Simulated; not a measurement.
Relaxed sheet of Ta2S2N (a trial structure of the M2XT2 fcc type), cell area A = 9.336 Å²:

```yaml
crystal:
  lattice:
    - [3.28335, 0.00000, 0.00000]
    - [-1.64168, 2.84347, 0.00000]
    - [0.00000, 0.00000, 36.37143]
  periodic: [true, true, false]
  atoms:
    - { symbol: Ta, position: [0.33333, 0.66667, 0.49871] }
    - { symbol: Ta, position: [0.66667, 0.33333, 0.43609] }
    - { symbol: N, position: [0.00000, 0.00000, 0.46740] }
    - { symbol: S, position: [0.66667, 0.33333, 0.54244] }
    - { symbol: S, position: [0.33333, 0.66667, 0.39236] }
```

Theory: DFT PBE+D3(BJ), scalar-relativistic, plane waves, PAW. Cutoff 420 eV; k points 12×12×1 on the computed 5-atom cell (Γ-centred); Gaussian smearing, width 0.10 eV; no spin polarisation. The sheet is isolated along c (Coulomb cut-off).

Under biaxial strain, atoms relaxed, stress positive in compression; ΔE is the free energy at this smearing, of which the stress is the derivative:

| strain (%) | σxx (N/m) | σyy (N/m) | ΔE (meV/cell) | thickness (Å) |
| --- | --- | --- | --- | --- |
| -2 | 5.900 | 5.900 | 66.51 | 5.552 |
| +2 | -4.908 | -4.908 | 60.22 | 5.365 |

(1) Which in-plane elastic constants follow from the stresses?

(2) Do the energies agree?

(3) The unstrained thickness between the outer atoms is 5.458 Å. How does it respond?

Spin polarisation was left out, and a magnetic state may lie lower.

Answers

(1) With εxx = εyy = ε the tension along x is (C11 + C12)ε. The central difference gives C11 + C12 = (5.900 − (-4.908))/0.04 = 270.2 N/m and C22 + C12 = 270.2 N/m. The layer modulus for a change of area, (C11 + C22 + 2C12)/4, is 135.1 N/m.

(2) The second difference [ΔE(−ε) + ΔE(+ε)]/(A·ε²) = (66.51 + 60.22) meV/(9.336 Å² × 0.0004) × 16.02 N/m per eV/Å² = 543.7 N/m should equal C11 + C22 + 2C12 = 540.4 N/m; they differ by 0.6 %, so the two routes agree. The stress in compression and in tension differ in size because of the third-order constants.

(3) d ln t/dε = (5.365 − 5.552)/(5.458 × 0.04) = -0.86: the sheet thins as it is stretched, as its bonds turn towards the plane.

Wall-clock times with 5 atoms in the input, where recorded: PBE+D3(BJ) relaxation (5 runs), 73 to 99 s each; PBE+D3(BJ) cell relaxation, 92 s. They ran on one thread (processor not recorded). The times give a sense of scale, and aren't a controlled comparison. The program was a development build.
